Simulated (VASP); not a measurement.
## GePd: single point with r2SCAN

GePd:

```xyz
4
Lattice="3.7164 0.0000 0.0000 -1.8582 3.2185 0.0000 0.0000 0.0000 5.7988" Properties=species:S:1:pos:R:3 pbc="T T T"
Ge    0.0000    2.1457    1.4497
Ge    1.8582    1.0728    4.3491
Pd    0.0000    0.0000    2.8994
Pd    0.0000    0.0000    0.0000
```

The cell was built by a generator and needn't be a form met in nature.

| Quantity | Value |
| --- | --- |
| Program | VASP 6.6.1 |
| Task | single point |
| Functional | r2SCAN |
| Potentials or basis | VASP PAW PBE potentials, release 64 (Ge_d, Pd) |
| Cutoff | 520 eV |
| k mesh | 10 × 10 × 6 |
| Occupations | gaussian, width 0.1 eV |
| Spin | no spin polarisation |
| Further INCAR settings | ALGO = Normal; EDIFF = 1e-06; NBANDS = 32 |

The pressure is -3.5 GPa and the band gap on the k mesh is none (metal or under the smearing width).

Stress tensor (GPa, compression positive):
```
-3.42  0.00  0.00
 0.00 -3.42  0.00
 0.00  0.00 -3.76
```

Levels at points of the mesh, in eV from the Fermi level:
```csv
k point,band 20,band 21,band 22,band 23,band 24,band 25,band 26,band 27,band 28,band 29
"(0.00, 0.00, 0.00)",-3.41,-2.46,-2.46,-0.19,2.69,2.69,3.56,5.57,5.57,5.81
"(0.50, 0.00, 0.00)",-2.59,-2.43,-2.24,-1.99,-1.89,-0.35,0.77,2.54,5.84,6.63
"(0.00, 0.00, 0.50)",-3.22,-3.22,-3.22,0.32,0.32,4.39,4.39,4.39,4.39,7.68
"(0.50, 0.00, 0.50)",-2.89,-2.74,-2.74,-2.03,-2.03,2.22,2.22,3.59,3.59,5.75
```

It took 3.2 min on 4 MPI ranks on Intel(R) Xeon(R) Platinum 8259CL CPU @ 2.50GHz (Skylake/Cascade Lake), on a shared host, peak memory 0.26 GiB a rank.

Caveat: the PAW data sets were made with another functional, which shifts forces and pressure a little.
